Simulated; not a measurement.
Crystal: CrB.

```
Cr B
1.0
     0.00000    2.07968    2.07968
     2.07968    0.00000    2.07968
     2.07968    2.07968    0.00000
Cr B
1 1
Direct
  0.50000 0.50000 0.50000
  0.00000 0.00000 0.00000
```

The cell was built by a generator and needn't be a form met in nature.

```yaml
Program: an electronic-structure code
Task: relaxation of cell and atoms
Functional: PBEsol0
Potentials_or_basis: built-in PAW
Cutoff: "420 eV (not typed: the program's choice for these potentials)"
k_mesh: 6 × 6 × 6
Occupations: fermi-dirac, width 0.05 eV
Spin: collinear spin, ferromagnetic start
Starting_moments: "[3.0, 0.0] μB"
```

At the start: volume 8.99 Å³/atom.

Question: Where does the relaxation end?

Answer: It ends after 5 steps and the volume is 8.60 Å³/atom (-4.4 %); space group Fm-3m (No. 225, to 0.05 Å); moment 0.69 μB per cell.

The path:
| step | energy change (eV) | largest force (eV/Å) | volume (Å³) |
| --- | --- | --- | --- |
| 1 | 0.0000 | 0.0000 | 17.99 |
| 2 | -0.0277 | 0.0000 | 17.48 |
| 3 | -0.0325 | 0.0000 | 17.17 |
| 4 | -0.0325 | 0.0000 | 17.19 |
| 5 | -0.0314 | 0.0000 | 17.19 |

Final structure:
```yaml
crystal:
  lattice:
    - [0.00000, 2.04857, 2.04857]
    - [2.04857, 0.00000, 2.04857]
    - [2.04857, 2.04857, 0.00000]
  atoms:
    - { symbol: Cr, position: [0.50000, 0.50000, 0.50000] }
    - { symbol: B, position: [0.00000, 0.00000, 0.00000] }
```

Caveat: the k mesh is coarse (spacing up to 0.44 Å⁻¹), so the values aren't converged, least of all with exact exchange; the magnetic or orbital state may not be the lowest; the plane-wave basis is chosen anew once the cell has moved, so the energies of steps on either side of that aren't comparable; a cell with one magnetic atom can't hold antiferromagnetic order, which such compounds often take; the PAW data sets come from PBE, with cores solved anew for the run's functional, which leaves a small shift of forces and pressure.

The PBEsol0 cell relaxation behind this (2 atoms in its input) needed 3.7 min (wall time) on one NVIDIA H100 GPU, with 2 threads of AMD EPYC 7R13 (Zen 3). The host was shared, and the program was a development build.
